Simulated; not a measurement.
LiBH4 and its competing phases

Computed with an electronic-structure code, DFT PBE, scalar-relativistic, plane waves, PAW. Settings: cutoff 420 eV, Γ-centred meshes spaced at most about 0.3 Å⁻¹ (2π included), Gaussian smearing. No spin polarisation.

Energies over the elements count from the elements' standard structures at the same level (H₂ as a molecule), with no fitted energy shifts.

These are static total energies at zero pressure. With hydrogen, zero-point motion can shift formation energies by some tens of meV/atom.

The competitors are the elements and 6 reference phases of this chemical system (from databases or known types: B5H9, BH3, LiB, LiB3, LiBH4, LiH), relaxed at the same level; some compounds that the Crystallography Open Database lists (B3H4, B3H5, LiB5H5, LiB6H6) aren't among them, so the margin is a lower bound.

The candidate was reached from: 4-connected net, bridging atoms on its edges, bridges bent, changed on relaxing.

```cif
data_structure
_symmetry_space_group_name_H-M 'P 1'
_symmetry_Int_Tables_number 1
_cell_length_a 4.9289
_cell_length_b 4.9289
_cell_length_c 7.8786
_cell_angle_alpha 90.000
_cell_angle_beta 90.000
_cell_angle_gamma 120.000
_cell_volume 165.76
loop_
_atom_site_label
_atom_site_type_symbol
_atom_site_fract_x
_atom_site_fract_y
_atom_site_fract_z
_atom_site_occupancy
Li1 Li 0.33333 0.66667 0.93180 1
Li2 Li 0.66667 0.33333 0.43180 1
B1 B 0.66667 0.33333 0.05028 1
B2 B 0.33333 0.66667 0.55028 1
H1 H 0.93493 0.46746 0.99797 1
H2 H 0.53254 0.46746 0.99797 1
H3 H 0.53254 0.06507 0.99797 1
H4 H 0.33333 0.66667 0.70471 1
H5 H 0.66667 0.33333 0.20471 1
H6 H 0.46746 0.93493 0.49797 1
H7 H 0.46746 0.53254 0.49797 1
H8 H 0.06507 0.53254 0.49797 1
```

Question: Where does it stand against these competitors?

Answer: Not the lowest form: another structure of the same formula lies lower. Its formation energy is -0.246 eV/atom. The lowest competing phase at this composition is this:

```json
{"phase": "LiBH4", "space group": "Pnma (No. 62)", "source": "Materials Project", "share of atoms": "1.0000", "ΔE_f (eV/atom)": "-0.338"}
```

The candidate lies 92 meV/atom above this phase. Its margin to the true hull is at least that. The candidate matches no cell in the subsets of the Crystallography Open Database and the Materials Project at hand. It is metastable at best. Shaken at random and relaxed again it fell by 80 meV/atom, so it probably isn't a firm minimum.
